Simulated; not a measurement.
## Polymorphs and borrowed structures of LiLaO₂

LiLaO₂ was placed in 5 structures, borrowed from other compounds or built from prototypes, and relaxed with PBEsol and then r2SCAN+rVV10 in a PAW code, symmetry kept. Energies are static, from a final single point; gaps are the least over its mesh and special points. Simulated, non-magnetic, generated structures, which need not be known phases.

| start | ends in | volume (Å³/atom) | energy, r2SCAN+rVV10 (meV/atom) | gap, r2SCAN+rVV10 (eV) | shaken (PBEsol) |
| --- | --- | --- | --- | --- | --- |
| ordering on rocksalt | Pmmn | 14.75 | 0 | 3.71 | returns (8 atoms) |
| ordering on rocksalt (c) | P4/mmm | 14.40 | 81 | 1.69 | falls 107 meV |
| ordering on rocksalt (d) | R-3m | 14.12 | 103 | 4.42 | falls 64 meV |
| ordering on rocksalt (b) | R-3m | 13.55 | 16 | 4.43 | returns (8 atoms) |
| ordering on rocksalt (e) | P4/nmm | 14.76 | 154 | 1.62 | falls 222 meV |

Energies count from the lowest cell; the last column tells what a randomly displaced small cell does when relaxed without symmetry, which tests only the distortions that fit it.

Of the symmetric cells the lowest is the one started from ordering on rocksalt, which ends in Pmmn (No. 59), 16 meV an atom below the next (ordering on rocksalt (b)). With PBEsol alone and the shaken cells counted, the lowest of the cells computed is the shaken one from ordering on rocksalt (e) (Pmmn), about 63 meV an atom below the lowest symmetric cell, that from ordering on rocksalt. Other structures, not tried here, could lie lower.

The falls are PBEsol's, in meV an atom on the shaken cell's own mesh; a cell that falls isn't a minimum, and its place in the table may change once it distorts.

The cells in order of energy (the first three):
- ordering on rocksalt: Pmmn, 14.75 Å³ an atom. Around Li lie 4 O at 2.16–2.19 Å; around O lie 4 Li at 2.16–2.19 Å and 2 La at 2.48 Å; around La lie 6 O at 2.31–2.48 Å; around O lie 4 La at 2.31–2.46 Å.
- ordering on rocksalt (b): R-3m, 13.55 Å³ an atom. Around Li lie 4 O at 1.79–2.25 Å; around La lie 7 O at 2.31–2.70 Å; around O lie 6 Li at 2.25 Å and 2 La at 2.67 Å; around O lie 1 Li at 1.79 Å and 3 La at 2.31 Å; around O lie 6 La at 2.70 Å.
- ordering on rocksalt (c): P4/mmm, 14.40 Å³ an atom. Li has 6 O at 2.29–2.51 Å; O has 2 Li at 2.29 Å and 4 La at 2.51 Å; La has 6 O at 2.29–2.51 Å; O has 2 La at 2.29 Å and 4 Li at 2.51 Å.

The lowest symmetric cell:
```yaml
crystal:
  lattice:
    - [3.61650, 0.00000, 0.00000]
    - [0.00000, 4.24697, 0.00000]
    - [0.00000, 0.00000, 7.68437]
  atoms:
    - { symbol: Li, position: [0.00000, 0.00000, 0.95675] }
    - { symbol: O, position: [0.00000, 0.50000, 0.88914] }
    - { symbol: Li, position: [0.50000, 0.50000, 0.04325] }
    - { symbol: O, position: [0.50000, 0.00000, 0.11086] }
    - { symbol: La, position: [0.00000, 0.00000, 0.33234] }
    - { symbol: O, position: [0.00000, 0.50000, 0.45033] }
    - { symbol: La, position: [0.50000, 0.50000, 0.66766] }
    - { symbol: O, position: [0.50000, 0.00000, 0.54967] }
```

Spin-orbit coupling is left out.

Wall-clock times with 4 to 8 atoms in the input: r2SCAN+rVV10 single point (5 runs), 8.3 to 17 s each; r2SCAN+rVV10 relaxation (5 runs), 26 to 62 s each; PBEsol relaxation (10 runs), 9.3 s to 4.8 min each. They ran on 2 to 4 threads of various AMD EPYC, Arm Neoverse and Intel Xeon processors. Launch command of the longest: `dft run input.yaml --threads 2 --pin off --max-ram 2211MiB --backend cpu --events-out ev --progress --plain --runs-dir out`. Each time covers all that its run computed. The hosts were shared with other jobs. The program was a development build.
